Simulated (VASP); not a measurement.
# SiC: G0W0, by functional

SiC, F-43m (no. 216), 2 atoms in the cell.

| Functional | Quasiparticle gap on the mesh (eV) | Gap of the starting point on the mesh (eV) | Quasiparticle gap at the zone centre (eV) | Starting gap at the zone centre (eV) | Correction of the gap between the band edges on the mesh (eV) | Time (s) |
|---|---|---|---|---|---|---|
| LDA | 2.16 | 1.25 | 7.26 | 6.27 | 0.90 | 39 |
| PBE | 2.16 | 1.31 | 7.30 | 6.22 | 0.85 | 45 |
| PBEsol | 2.17 | 1.19 | 7.27 | 6.18 | 0.98 | 38 |
| r2SCAN | 2.33 | 1.69 | 7.59 | 6.82 | 0.65 | 63 |
| HSE06 | 2.56 | 2.26 | 7.85 | 7.59 | 0.31 | 220 |
| PBE0 | 2.80 | 3.03 | 8.12 | 8.37 | -0.23 | 148 |
| HF | 4.42 | 8.99 | 10.18 | 15.45 | -4.57 | 195 |
| RPBE | 2.17 | 1.32 | 7.32 | 6.22 | 0.85 | 36 |

Limits: the gaps are those between levels on the mesh, so a band edge that lies off it isn't seen.

## Input of the first row

INCAR.step1:
```
SYSTEM = SiC
ALGO = Normal ; EDIFF = 1E-8
ENCUT = 500 ; GGA = CA
ISMEAR = 0 ; KPAR = 4
LASPH = .TRUE. ; LCHARG = .FALSE.
LREAL = .FALSE. ; LWAVE = .TRUE.
NELM = 150 ; PREC = Accurate
SIGMA = 0.05
```

INCAR.step2, as INCAR.step1 but for:
```
- ALGO = Normal
- NELM = 150
+ ALGO = Exact
+ ISTART = 1
+ LOPTICS = .TRUE.
+ NBANDS = 136
+ NELM = 1
```

INCAR.step3:
```
SYSTEM = SiC
ALGO = EVGW0 ; ENCUT = 500
ENCUTGW = 200 ; GGA = CA
ISMEAR = 0 ; ISTART = 1
KPAR = 4 ; LASPH = .TRUE.
LCHARG = .FALSE. ; LREAL = .FALSE.
LWAVE = .FALSE. ; NBANDS = 136
NBANDSGW = 8 ; NELMGW = 1
NOMEGA = 96 ; OMEGAMAX = 20
PREC = Accurate ; PRECFOCK = Fast
SIGMA = 0.05
```

KPOINTS:
```
k-points
0
Gamma
  4 4 4
```

POSCAR:
```
SiC
1.0
    0.0000000000      2.1790000000      2.1790000000
    2.1790000000      0.0000000000      2.1790000000
    2.1790000000      2.1790000000      0.0000000000
Si C
1 1
Direct
    0.0000000000      0.0000000000      0.0000000000
    0.7500000000      0.7500000000      0.7500000000
```

Commands (each step's output is kept before the next begins):
```
cat potpaw_LDA.64/Si_GW/POTCAR potpaw_LDA.64/C_GW/POTCAR > POTCAR
cp INCAR.step1 INCAR
mpirun -np 4 vasp_std > vasp.out
cp INCAR.step2 INCAR
mpirun -np 4 vasp_std > vasp.out
cp INCAR.step3 INCAR
mpirun -np 4 vasp_std > vasp.out
```

Changes of the last row against the first:
```
(all steps)
- GGA = CA
+ GGA = RP
- cat potpaw_LDA.64/Si_GW/POTCAR potpaw_LDA.64/C_GW/POTCAR > POTCAR
+ cat potpaw_PBE.64/Si_GW/POTCAR potpaw_PBE.64/C_GW/POTCAR > POTCAR
```

VASP 6.6.1 took 39 s on 4 cores (Intel Xeon Platinum 8259CL @ 2.50GHz (Skylake/Cascade Lake)), a shared host.
